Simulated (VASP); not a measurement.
# ZrH (P-3m1) in VASP: further runs, part 2 of 2

VASP 6.6.1.

## 4. Single point, r2SCAN

This run uses another cell than the first one, of 13.02 Å³/atom, 1.005 times its volume.

INCAR reads:

```
SYSTEM = ZrH
PREC     = Accurate       ! precision mode
ENCUT    = 520            ! plane-wave cutoff, eV
EDIFF    = 1E-6           ! SCF threshold, eV
ISMEAR   = 0              ! smearing method
SIGMA    = 0.1            ! smearing width, eV
LREAL    = .FALSE.        ! projectors in reciprocal space
LASPH    = .TRUE.         ! aspherical terms in the spheres
NELM     = 150            ! most SCF steps
ALGO     = Normal         ! electronic algorithm
ISIF     = 2              ! what is computed and relaxed
LWAVE    = .FALSE.        ! write WAVECAR
LCHARG   = .FALSE.        ! write CHGCAR
METAGGA  = R2SCAN         ! meta-GGA
LMIXTAU  = .TRUE.
```

KPOINTS reads:

```
Automatic mesh
0
G
  12 12 6
  0 0 0
```

POSCAR reads:

```
ZrH                                     
1.0
    3.2556865807      0.0000000000      0.0000000000
   -1.6278432854      2.8195072834      0.0000000000
    0.0000000000      0.0000000000      5.6737206656
  Zr              H             
     2     2
Direct
     0.6666666699999979    0.3333333300000021    0.7667987090784427
     0.3333333300000021    0.6666666699999979    0.2332012909215573
     0.6666666699999979    0.3333333300000021    0.3944213130026685
     0.3333333300000021    0.6666666699999979    0.6055786869973315
```

The run is started by

```sh
cat potpaw_PBE.64/Zr_sv/POTCAR potpaw_PBE.64/H/POTCAR > POTCAR
mpirun -np 1 vasp_std > vasp.out
```

It took 3.4 min on 1 thread of Intel Xeon 6975P-C (Granite Rapids), shared host; peak memory 0.22 GiB.

It converged, with:

```
Free energy            : -53.9831 eV
Pressure               : -0.2 GPa
Largest force          : 0.058 eV/Å
Band gap on the k mesh : none (metal or under the smearing width)
```

Forces in eV/Å, atoms in the order of the input:
```
Zr   0.000  0.000 -0.058
Zr   0.000  0.000  0.058
H    0.000  0.000 -0.007
H    0.000  0.000  0.007
```

Stress tensor (GPa, compression positive):
```
-0.05  0.00  0.00
 0.00 -0.05  0.00
 0.00  0.00 -0.48
```

Levels at points of the mesh, in eV from the Fermi level:
| k point | band 11 | band 12 | band 13 | band 14 | band 15 | band 16 |
| --- | --- | --- | --- | --- | --- | --- |
| (0.00, 0.00, 0.00) | -1.86 | 0.43 | 0.88 | 0.88 | 1.33 | 1.33 |
| (0.50, 0.00, 0.00) | -2.36 | -1.18 | -1.01 | 0.92 | 0.96 | 4.60 |
| (0.00, 0.00, 0.50) | -1.60 | -1.59 | 0.81 | 0.81 | 0.97 | 0.97 |
| (0.50, 0.00, 0.50) | -2.90 | -1.47 | -0.74 | 1.19 | 2.12 | 2.42 |

Caveat: the PAW data sets were made with another functional, which shifts forces and pressure a little.
